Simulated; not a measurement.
# NaCoO2: a line through a two-coordinate scan

How does the energy of NaCoO2 (R-3m, No. 166; 4 atoms in the cell) vary with lattice constant a (and b), at lattice constant c = 15.09 Å?

Method: DFT PBE+U, scalar-relativistic, plane waves, PAW.

### 1 The structure to begin with

Symmetry: R-3m, No. 166, trigonal system. Conventional cell: a = 2.919 Å, b = 2.919 Å, c = 15.717 Å, α = 90.00°, β = 90.00°, γ = 120.00°. Around Na (site symmetry -3m) lie 6 O at 2.34 Å. Co (site symmetry -3m) has 6 O at 1.96 Å as nearest neighbours. O (site symmetry 3m) is surrounded by 3 Co at 1.96 Å and 3 Na at 2.34 Å.

Structure file:

```cif
data_structure
_symmetry_space_group_name_H-M 'P 1'
_symmetry_Int_Tables_number 1
_cell_length_a 5.5034
_cell_length_b 5.5034
_cell_length_c 5.5034
_cell_angle_alpha 30.759
_cell_angle_beta 30.759
_cell_angle_gamma 30.759
_cell_volume 38.66
loop_
_atom_site_label
_atom_site_type_symbol
_atom_site_fract_x
_atom_site_fract_y
_atom_site_fract_z
_atom_site_occupancy
Na1 Na 0.00000 0.00000 0.00000 1
Co1 Co 0.50000 0.50000 0.50000 1
O1 O 0.22992 0.22992 0.22992 1
O2 O 0.77008 0.77008 0.77008 1
```

It goes back to a database entry, which need not be the stable form.

This cell was relaxed beforehand with the same method: volume 9.67 Å³/atom, gap on the mesh 2.24 eV.

### 2 Plan of the line

The energy is mapped over the lattice constants a and c of the conventional cell.

- lattice constant a (and b): 5 values from 2.715 to 3.123 Å
- lattice constant c: 5 values from 14.46 to 16.97 Å

Nothing else is relaxed (fractional coordinates fixed). Energies count from the relaxed crystal. Points are written as (first, second).

### 3 Point (2.715 Å, 15.09 Å)

input.yaml

```yaml
crystal:
  lattice:
    - [1.3574, 0.7836952554, 5.0294333333]
    - [-1.3574, 0.7836952554, 5.0294333333]
    - [0.0, -1.5673905108, 5.0294333333]
  atoms:
    - { symbol: Na, position: [0.0, 0.0, 0.0] }
    - { symbol: Co, position: [0.5, 0.5, 0.5] }
    - { symbol: O, position: [0.2299227892, 0.2299227892, 0.2299227892] }
    - { symbol: O, position: [0.7700772108, 0.7700772108, 0.7700772108] }
basis:
  ecutwfc: 520.0
kpoints:
  mp_grid: { grid: [12, 12, 12] }
hamiltonian:
  xc: pbe
  hubbard: { sites: [{ species: Co, l: d, u_eff: 3.32 }] }
scf:
  occupations: { method: cold, width: 0.35 }
output:
  forces: true
  stress: true
  eigenvalues: true
```

On the command line:

```
dft run input.yaml --threads 1 --pin off --max-ram 2048MiB --backend cpu --events-out ev --progress --plain --runs-dir out
```

Further runs follow: the other points of the line.

What does the calculation give? Wanted: for each run, lattice constant a; energy; slope; pressure; largest force on an atom.

The runs gave:

```
lattice constant a (and b) (Å)  step  energy (meV/atom)  slope (meV/atom per Å)  pressure (GPa)  band gap on the k-mesh (eV)  largest force on an atom (eV/Å)
                         2.715     3                217                   −1984              49                         2.64                             1.95
                         2.817     4                 69                    −960              24                         2.44                             1.03
                         2.919     5                 13                    −172               7                         2.26                             0.38
                         3.021     6                 27                     426              −6                         2.10                             0.07
                         3.123     7                 95                     873             −14                         1.93                             0.37
```

Energies count from the relaxed crystal. Slopes come from the forces and the stress, not from differences of energies.

Along the line the energy is lowest at 2.919 Å, 13 meV/atom from the zero. Energies and slopes round the minimum, fitted together, put the minimum at 2.9457 Å, with a curvature of about 6200 meV/atom per Å². The highest point, at 2.715 Å, lies 204 meV/atom above the lowest. This is one cut through a surface in two coordinates; the map's lowest point lies off it.

Time and hardware: 7 timed runs behind this (inputs of 4 atoms) needed 22 s to 12 min of wall time each (median 27 s), on one thread of Intel Xeon Platinum 8259CL (Skylake/Cascade Lake). For example: PBE+U single point (5 runs), 22 to 33 s each; PBE+U cell relaxation, 1.7 min. This isn't a like-for-like benchmark. The hosts were shared, and the program was a development build.
